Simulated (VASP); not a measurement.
# VASP 6.6.1 run: AlAs

INCAR

```
NSW = 0
LCHARG = .FALSE.
ISMEAR = -1
NELM = 68
ISIF = 2
LWAVE = .FALSE.
GGA = RE
EDIFF = 1E-7
SIGMA = 0.02
LASPH = .TRUE.
LREAL = .FALSE.
PREC = Accurate
IBRION = -1
NBANDS = 6
ENCUT = 520
```

KPOINTS

```
KPOINTS created by Atomic Simulation Environment
0
Gamma
8 8 8
0 0 0
```

POSCAR

```
Al As
 1.0000000000000000
     0.0000000000000000    2.8105353913000002    2.8656608198000000
     2.8105353913000002    0.0000000000000000    2.8656608198000000
     2.8105353913000002    2.8105353913000002    0.0000000000000000
 Al  As
   1   1
Cartesian
  0.0000000000000000  0.0000000000000000  0.0000000000000000
  1.4052676956500001  1.4052676956500001  1.4328304099000000
```

The recommended PBE PAW datasets give the neutral cell 8 valence electrons.

Command

```
mpirun -np 1 vasp_std
```

Problem. How does this run end, and what does it give?

Solution. It converged. Results: gap between bands v and c on the k mesh 1.42 eV; least direct gap on the k mesh 2.14 eV; pressure 4.0 GPa. Band v is the last that the valence electrons fill when counted band by band, and c is the next.

OSZICAR

```
N       E                     dE             d eps       ncg     rms          rms(c)
DAV:   1     0.196293357463E+02    0.19629E+02   -0.30568E+03   726   0.999E+02
DAV:   2    -0.793263435125E+01   -0.27562E+02   -0.26071E+02   882   0.122E+02
DAV:   3    -0.905289523813E+01   -0.11203E+01   -0.11202E+01   834   0.301E+01
DAV:   4    -0.906281674376E+01   -0.99215E-02   -0.99215E-02  1134   0.302E+00
DAV:   5    -0.906285357641E+01   -0.36833E-04   -0.36832E-04   888   0.145E-01    0.344E+00
DAV:   6    -0.889562506120E+01    0.16723E+00   -0.36258E-01   756   0.371E+00    0.201E+00
DAV:   7    -0.887094311450E+01    0.24682E-01   -0.17514E-01   828   0.279E+00    0.696E-01
DAV:   8    -0.887354962373E+01   -0.26065E-02   -0.10965E-02   804   0.913E-01    0.122E-01
DAV:   9    -0.887384417732E+01   -0.29455E-03   -0.34716E-04  1068   0.187E-01    0.761E-02
DAV:  10    -0.887407667498E+01   -0.23250E-03   -0.41683E-04   804   0.194E-01    0.158E-02
DAV:  11    -0.887408097059E+01   -0.42956E-05   -0.26393E-05  1062   0.364E-02    0.513E-03
DAV:  12    -0.887408323541E+01   -0.22648E-05   -0.64767E-06   828   0.256E-02    0.114E-03
DAV:  13    -0.887408336699E+01   -0.13158E-06   -0.57127E-07  1092   0.560E-03    0.149E-03
DAV:  14    -0.887408340668E+01   -0.39688E-07   -0.32608E-08   528   0.155E-03
   1 F= -.88740834E+01 E0= -.88740834E+01  d E =-.607620E-11
```

On sound settings PBE gives a gap of 1.37 eV on its mesh and a pressure of 2.9 GPa for the intended cell.

Time and hardware: the VASP run behind this (2 atoms in its input) needed 17 s of wall time on one MPI rank of Intel Xeon Platinum 8488C. The host was shared with other jobs, which can slow a run.
